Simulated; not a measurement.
# SiTe2: how the settings move a single-point run, part 2 of 2

How sensitive is a single-point run of SiTe2 to its settings? A reference run comes first, then five runs with altered input. The cell is built on a prototype (CdCl2 type) and needn't be the phase found in nature.

Reference level DFT, HSE06, plane waves, PAW. The steps go on from the part before.

## (5) Changing settings: exchange pbe, correlation pbe, coeff 0.5, omega 0.5

Contents of input.yaml:

```yaml
crystal:
  lattice:
    - [1.8876949122, 1.0898611658, 6.8791868388]
    - [-1.8876949122, 1.0898611658, 6.8791868388]
    - [0.0, -2.1797223313, 6.8791868388]
  atoms:
    - { symbol: Si, position: [0.0, 0.0, 0.0] }
    - { symbol: Te, position: [0.2551965242, 0.2551965242, 0.2551965242] }
    - { symbol: Te, position: [0.7448034758, 0.7448034758, 0.7448034758] }
kpoints:
  mp_grid: { grid: [4, 4, 4] }
hamiltonian:
  xc: { exchange: pbe, correlation: pbe, exx: { coeff: 0.5, omega: 0.5 } }
scf:
  occupations: { method: fermi_dirac, width: 0.02 }
  n_extra_bands: 4
output:
  forces: true
  stress: true
  eigenvalues: true
```

Launch:

```console
$ dft run input.yaml --threads 4 --pin off --max-ram 3686MiB --backend cpu --events-out ev --progress --plain --runs-dir out
```

The program printed (excerpt; [...] marks lines left out):

```text
Warning: output.stress: scf.convergence.dr2_threshold = 1e-7 eV (the SCF's general default) is looser than the 3e-10 eV advised for a printed stress (1e-10 eV for each atom of the cell: 3). What an SCF threshold leaves in a stress goes as its square root, and in the free energy as the [...]
Warning: output.stress: scf.exx.energy_threshold = 1e-6 eV is looser than the 3e-8 eV advised for a stress under a hybrid functional (1e-8 eV for each atom of the cell: 3). Every SCF of the exchange loop can meet its threshold on dr2 while the loop round them stops early: no threshold on [...]
Warning: RAYON_NUM_THREADS=4 ignored (pool sized by the plan → 4); use --threads N
[...]
scf.n_extra_bands = 4 over 18 filled bands (N_el = 36.0): the run solves 22 bands
[...]
Pseudopotentials: kind: paw
Pseudopotential: Si, paw, valence charge 4, recommended cutoff 420 eV (normal), Si.paw
Pseudopotential: Te, paw, valence charge 16, recommended cutoff 420 eV (normal), Te.paw
Functional definition: unnamed
[...]
Crystal: 3 atoms, lattice volume = 84.916 Å³
[...]
Frozen-core exchange: fock
[...]
SCF iter   4: F=-14613.530295 eV  HF=-14613.530295 eV  |F-HF|=1.29e-10  |Δ(HF+E_count)|=   7.02e-9  Δρ=4.35e-7  dr2=2.90e-10  ethr=2.59e-11  ⟨swp⟩=3.2  Hψ=606  notcnv=0  defer=2
[...]
hybrid outer 3: dexx = +4.046e-9 eV, tail = 1.03e-9 eV, Δε = 1.62e-4 eV (about 2.57e-5 eV left of the loop's levels), ΔF = 1.15e-4 eV/Å (tail 2.13e-4)
hybrid SCF converged: 3 outer / 21 inner (+10 warm-up), last move |dexx| = 4.05e-9 eV, tail = 1.03e-9 eV
Stability not checked: this state was not tested for a lower state beside it, because the functional holds exact exchange (a hybrid, or Hartree-Fock), whose exchange loop this test does not read (fock_operator; see scf.lower_state_search)
Free energy (F): -14613.530295 eV
Frozen-core exchange: fock
[...]
E sigma→0 (E₀):  -14613.526586 eV
Entropy (-TS):   -0.007418 eV (-2.473 meV/atom)
Fermi energy:    8.034572 eV
[...]
--- Forces (eV/Å), atoms counted from 1 ---
  atom   1  Si     0.00000000     0.00000000    -0.00000000
  atom   2  Te    -0.00000000     0.00000000     0.35755455
  atom   3  Te     0.00000000    -0.00000000    -0.35755455
[...]
--- Stress (GPa, compression-positive) ---
        0.124680       0.000000      -0.000000
        0.000000       0.124680      -0.000000
       -0.000000      -0.000000      -1.685880
  P = ⅓ Tr σ = -0.4788 GPa (-4.788 kbar)
--- Band table (eV; the first three rows and the last of 13) ---
[... band rows left out ...]
[...]
```

It took 30 s on 4 threads of Arm Neoverse N1, shared host; peak memory 1.3 GiB.

After a change of functional the difference of the totals has no physical meaning; the pressure goes from 0.0 to -0.5 GPa and the largest force goes from 0.24 to 0.36 eV/Å.

## (6) Variant: exchange pbe, correlation pbe, coeff 0.4, omega 0.3

Contents of input.yaml:

```yaml
crystal:
  lattice:
    - [1.8876949122, 1.0898611658, 6.8791868388]
    - [-1.8876949122, 1.0898611658, 6.8791868388]
    - [0.0, -2.1797223313, 6.8791868388]
  atoms:
    - { symbol: Si, position: [0.0, 0.0, 0.0] }
    - { symbol: Te, position: [0.2551965242, 0.2551965242, 0.2551965242] }
    - { symbol: Te, position: [0.7448034758, 0.7448034758, 0.7448034758] }
kpoints:
  mp_grid: { grid: [4, 4, 4] }
hamiltonian:
  xc: { exchange: pbe, correlation: pbe, exx: { coeff: 0.4, omega: 0.3 } }
scf:
  occupations: { method: fermi_dirac, width: 0.02 }
  n_extra_bands: 4
output:
  forces: true
  stress: true
  eigenvalues: true
```

Launch:

```console
$ dft run input.yaml --threads 4 --pin off --max-ram 3686MiB --backend cpu --events-out ev --progress --plain --runs-dir out
```

The program printed (excerpt; [...] marks lines left out):

```text
Warning: output.stress: scf.convergence.dr2_threshold = 1e-7 eV (the SCF's general default) is looser than the 3e-10 eV advised for a printed stress (1e-10 eV for each atom of the cell: 3). What an SCF threshold leaves in a stress goes as its square root, and in the free energy as the [...]
Warning: output.stress: scf.exx.energy_threshold = 1e-6 eV is looser than the 3e-8 eV advised for a stress under a hybrid functional (1e-8 eV for each atom of the cell: 3). Every SCF of the exchange loop can meet its threshold on dr2 while the loop round them stops early: no threshold on [...]
Warning: RAYON_NUM_THREADS=4 ignored (pool sized by the plan → 4); use --threads N
[...]
scf.n_extra_bands = 4 over 18 filled bands (N_el = 36.0): the run solves 22 bands
[...]
[... 4 set-up lines as earlier in the session ...]
[...]
Crystal: 3 atoms, lattice volume = 84.916 Å³
[...]
Frozen-core exchange: fock
[...]
SCF iter   2: F=-14610.173827 eV  HF=-14610.173827 eV  |F-HF|=4.84e-10  |Δ(HF+E_count)|=   1.03e-9  Δρ=8.69e-7  dr2=8.01e-10  ethr=2.14e-12  ⟨swp⟩=4.5  Hψ=834  notcnv=0  defer=2
[...]
hybrid outer 3: dexx = +1.523e-9 eV, tail = 1.76e-9 eV, Δε = 6.61e-5 eV (about 1.85e-5 eV left of the loop's levels), ΔF = 1.29e-4 eV/Å (tail 4.08e-4)
hybrid SCF converged: 3 outer / 16 inner (+10 warm-up), last move |dexx| = 1.52e-9 eV, tail = 1.76e-9 eV
Stability not checked: this state was not tested for a lower state beside it, because the functional holds exact exchange (a hybrid, or Hartree-Fock), whose exchange loop this test does not read (fock_operator; see scf.lower_state_search)
Free energy (F): -14610.173827 eV
Frozen-core exchange: fock
[...]
E sigma→0 (E₀):  -14610.170918 eV
Entropy (-TS):   -0.005817 eV (-1.939 meV/atom)
Fermi energy:    7.961872 eV
[...]
--- Forces (eV/Å), atoms counted from 1 ---
  atom   1  Si    -0.00000000     0.00000000    -0.00000000
  atom   2  Te    -0.00000000     0.00000000     0.40466779
  atom   3  Te     0.00000000    -0.00000000    -0.40466779
[...]
--- Stress (GPa, compression-positive) ---
       -0.130049       0.000000      -0.000000
        0.000000      -0.130049      -0.000000
       -0.000000      -0.000000      -2.182634
  P = ⅓ Tr σ = -0.8142 GPa (-8.142 kbar)
--- Band table (eV; the first three rows and the last of 13) ---
[... band rows left out ...]
[...]
```

It took 29 s on 4 threads of Arm Neoverse N1, shared host; peak memory 1.3 GiB.

Total energies don't compare across a change of functional; the pressure goes from 0.0 to -0.8 GPa and the largest force goes from 0.24 to 0.40 eV/Å. At this fixed cell a lower pressure means that this functional prefers a smaller volume than the reference.

## (7) A run with other settings

Contents of input.yaml:

```yaml
crystal:
  lattice:
    - [1.8876949122, 1.0898611658, 6.8791868388]
    - [-1.8876949122, 1.0898611658, 6.8791868388]
    - [0.0, -2.1797223313, 6.8791868388]
  atoms:
    - { symbol: Si, position: [0.0, 0.0, 0.0] }
    - { symbol: Te, position: [0.2551965242, 0.2551965242, 0.2551965242] }
    - { symbol: Te, position: [0.7448034758, 0.7448034758, 0.7448034758] }
kpoints:
  mp_grid: { grid: [4, 4, 4] }
hamiltonian:
  xc: hse06
scf:
  occupations: { method: fermi_dirac, width: 0.02 }
  n_extra_bands: 4
  mixing: { beta: 1.0 }
  max_iter: 68
output:
  forces: true
  stress: true
  eigenvalues: true
```

Launch:

```console
$ dft run input.yaml --threads 4 --pin off --max-ram 3686MiB --backend cpu --events-out ev --progress --plain --runs-dir out
```

The program printed (excerpt; [...] marks lines left out):

```text
Warning: output.stress: scf.convergence.dr2_threshold = 1e-7 eV (the SCF's general default) is looser than the 3e-10 eV advised for a printed stress (1e-10 eV for each atom of the cell: 3). What an SCF threshold leaves in a stress goes as its square root, and in the free energy as the [...]
Warning: output.stress: scf.exx.energy_threshold = 1e-6 eV is looser than the 3e-8 eV advised for a stress under a hybrid functional (1e-8 eV for each atom of the cell: 3). Every SCF of the exchange loop can meet its threshold on dr2 while the loop round them stops early: no threshold on [...]
Warning: RAYON_NUM_THREADS=4 ignored (pool sized by the plan → 4); use --threads N
[...]
scf.n_extra_bands = 4 over 18 filled bands (N_el = 36.0): the run solves 22 bands
[...]
[... 4 set-up lines as earlier in the session ...]
[...]
Crystal: 3 atoms, lattice volume = 84.916 Å³
[...]
Frozen-core exchange: fock
[...]
SCF iter   8: F=-14604.636667 eV  HF=-14604.636667 eV  |F-HF|=1.64e-11  |Δ(HF+E_count)|=  9.82e-11  Δρ=1.48e-7  dr2=1.10e-10  ethr=3.87e-12  ⟨swp⟩=3.5  Hψ=729  notcnv=0  defer=3
[...]
hybrid outer 2: dexx = +5.907e-6 eV, tail = 2.97e-8 eV, Δε = 2.46e-3 eV (about 1.66e-4 eV left of the loop's levels), ΔF = 9.81e-4 eV/Å (tail 4.30e-4)
hybrid SCF converged: 2 outer / 14 inner (+9 warm-up), last move |dexx| = 5.91e-6 eV, tail = 2.97e-8 eV
Stability not checked: this state was not tested for a lower state beside it, because the functional holds exact exchange (a hybrid, or Hartree-Fock), whose exchange loop this test does not read (fock_operator; see scf.lower_state_search)
Free energy (F): -14604.636667 eV
Frozen-core exchange: fock
[...]
E sigma→0 (E₀):  -14604.633370 eV
Entropy (-TS):   -0.006594 eV (-2.198 meV/atom)
Fermi energy:    8.064291 eV
[...]
--- Forces (eV/Å), atoms counted from 1 ---
  atom   1  Si     0.00000000     0.00000000     0.00000000
  atom   2  Te    -0.00000000     0.00000000     0.23829014
  atom   3  Te     0.00000000    -0.00000000    -0.23829014
[...]
--- Stress (GPa, compression-positive) ---
        0.423957       0.000000      -0.000000
        0.000000       0.423957      -0.000000
       -0.000000      -0.000000      -0.974076
  P = ⅓ Tr σ = -0.0421 GPa (-0.421 kbar)
--- Band table (eV; the first three rows and the last of 13) ---
[... band rows left out ...]
[...]
```

Wall time 26 s (4 threads of Arm Neoverse N1, shared host); peak memory 1.3 GiB.

## (8) Can this result be trusted?

The run converged and reported no error, with warnings (filled band counts differ across k points, stress exchange threshold loose, stress scf threshold loose). Its log warns: «output.stress: scf.convergence.dr2_threshold = 1e-7 eV (the SCF's general default) is looser than the 3e-10 eV advised for a printed stress (1e-10 eV for each atom of the ...»

Look at the input: scf.mixing.beta is 1.0. The risk: mixing too aggressive. Here it converged all the same; such a setting changes the road, not the converged state.

The way back: delete scf.mixing.beta (the default then holds).

The changed mixing doesn't alter the result here (within 0.5 meV/atom). Cost: 23 SCF cycles against 24.

## (9) Side by side

This closing draws on all 2 parts.

```csv
run,ending,energy change,pressure (GPa),gap (eV),force (eV/Å),cycles,time
reference,converged,0,0.0,0.00,0.24,24,26 s
"1: exchange pbe, correlation pbe, coeff 0.5",converged,not comparable,-2.2,0.00,0.53,54,58 s
"2: exchange pbe, correlation pbe, coeff 0.4",converged,not comparable,-1.4,0.00,0.40,51,57 s
"3: exchange pbe, correlation pbe, coeff 0.5, omega 0.5",converged,not comparable,-0.5,0.00,0.36,31,30 s
"4: exchange pbe, correlation pbe, coeff 0.4, omega 0.3",converged,not comparable,-0.8,0.00,0.40,26,29 s
5: mixing.beta 1.0,converged,0.0 meV/atom,0.0,0.00,0.24,23,26 s
```

Residual by cycle in the longest SCF loop of each run; runs are numbered as in the table. The quantity is the density residual dr2, in eV.

```csv
cycle,reference,run 1,run 2,run 3,run 4,run 5
1,0.00988,0.00664,0.00614,0.00864,0.009,0.00988
2,0.00345,0.00208,0.00224,0.00306,0.00318,4.0e-4
3,9.5e-5,2.7e-4,2.5e-4,8.9e-5,8.9e-5,1.1e-4
5,3.7e-6,1.3e-4,8.7e-5,3.1e-6,3.4e-6,1.8e-6
6,4.3e-7,1.3e-4,8.6e-5,3.8e-7,4.0e-7,3.1e-7
7,7.8e-8,1.5e-4,1.2e-4,6.4e-8,7.0e-8,4.1e-8
8,5.6e-9,8.6e-6,4.0e-6,5.2e-9,5.4e-9,2.2e-9
9,1.2e-9,8.0e-6,3.7e-6,1.1e-9,1.2e-9,3.4e-10
10,1.5e-10,5.3e-6,2.9e-6,1.7e-10,1.7e-10,-
12,-,7.5e-7,2.5e-7,-,-,-
13,-,3.4e-7,1.3e-7,-,-,-
14,-,1.2e-7,-,-,-,-
```

**Reading.** «mixing.beta 1.0» leaves the energy as it was. Of the variants the dearest is «exchange pbe, correlation pbe, coeff 0.5» (58 s), the cheapest «mixing.beta 1.0» (26 s), on a shared host.
